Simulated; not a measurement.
An ordered 4-atom cell of ZnCdSe2 on the zincblende lattice (P-4m2), relaxed with r2SCAN. The symmetry is P-4m2 (No. 115, tetragonal); a = 4.151 Å, c = 5.955 Å in the conventional setting, 25.65 Å³ an atom. Zn has 4 Se at 2.47 Å; Se has 2 Zn at 2.47 Å and 2 Cd at 2.64 Å; Cd has 4 Se at 2.64 Å.

```cif
data_structure
_symmetry_space_group_name_H-M 'P-4m2'
_symmetry_Int_Tables_number 115
_cell_length_a 4.1506
_cell_length_b 4.1506
_cell_length_c 5.9548
_cell_angle_alpha 90.000
_cell_angle_beta 90.000
_cell_angle_gamma 90.000
_cell_volume 102.59
loop_
_atom_site_label
_atom_site_type_symbol
_atom_site_symmetry_multiplicity
_atom_site_Wyckoff_symbol
_atom_site_fract_x
_atom_site_fract_y
_atom_site_fract_z
_atom_site_occupancy
Zn1 Zn 1 a 0.00000 0.00000 0.00000 1
Se1 Se 2 g 0.00000 0.50000 0.22620 1
Cd1 Cd 1 c 0.50000 0.50000 0.50000 1
```

3 runs of the program on this cell differ in the functional (and in the settings that go with it). Levels are in eV from each run's valence top; v1 is the last filled band, c1 the first empty one.

Run A, mean stress +0.6 GPa (compression positive):

| point | v2 | v1 | c1 | c2 |
| --- | --- | --- | --- | --- |
| Γ | 0.00 | 0.00 | 2.43 | 4.68 |
| X | -1.17 | -0.68 | 5.40 | 5.99 |
| M | -2.15 | -2.03 | 4.53 | 4.53 |
| Z | -0.93 | -0.93 | 5.06 | 5.31 |

Run B, mean stress +0.7 GPa (compression positive):

| point | v2 | v1 | c1 | c2 |
| --- | --- | --- | --- | --- |
| Γ | 0.00 | 0.00 | 1.81 | 4.01 |
| X | -1.15 | -0.66 | 4.70 | 5.27 |
| M | -2.12 | -2.00 | 3.87 | 3.87 |
| Z | -0.91 | -0.91 | 4.37 | 4.62 |

Run C, mean stress 0.0 GPa (compression positive):

| point | v2 | v1 | c1 | c2 |
| --- | --- | --- | --- | --- |
| Γ | 0.00 | 0.00 | 1.30 | 3.51 |
| X | -1.10 | -0.63 | 4.07 | 4.63 |
| M | -2.03 | -1.91 | 3.38 | 3.38 |
| Z | -0.86 | -0.86 | 3.74 | 4.06 |

**Question.** Match the runs to r2SCAN, HSE06, PBE0.

**Answer.** A is PBE0, B is HSE06, C is r2SCAN. In order of the gap: r2SCAN 1.30, HSE06 1.81, PBE0 2.43 eV. The stress vanishes for r2SCAN, which relaxed the cell.

All values are calculated for a non-magnetic cell, which may be hypothetical.

The runs are scalar-relativistic, without spin-orbit coupling.

The stress of a hybrid is loosely converged in these runs.

The meshes of the hybrids are coarse, so their gaps aren't converged to the digits shown.

Wall time of the runs with 4 atoms in the input: PBE band structure, 23 s; r2SCAN single point, 31 s; PBE relaxation, 45 s; r2SCAN relaxation, 1.9 min; PBE0 single point, 4 min; HSE06 single point, 4 min. They ran on 2 threads (processor not recorded). Launch command: `dft run input.yaml --threads 2 --pin off --max-ram 2211MiB --backend cpu --events-out ev --progress --plain --runs-dir out`. The times give a sense of scale, and aren't a controlled comparison. The program was a development build.
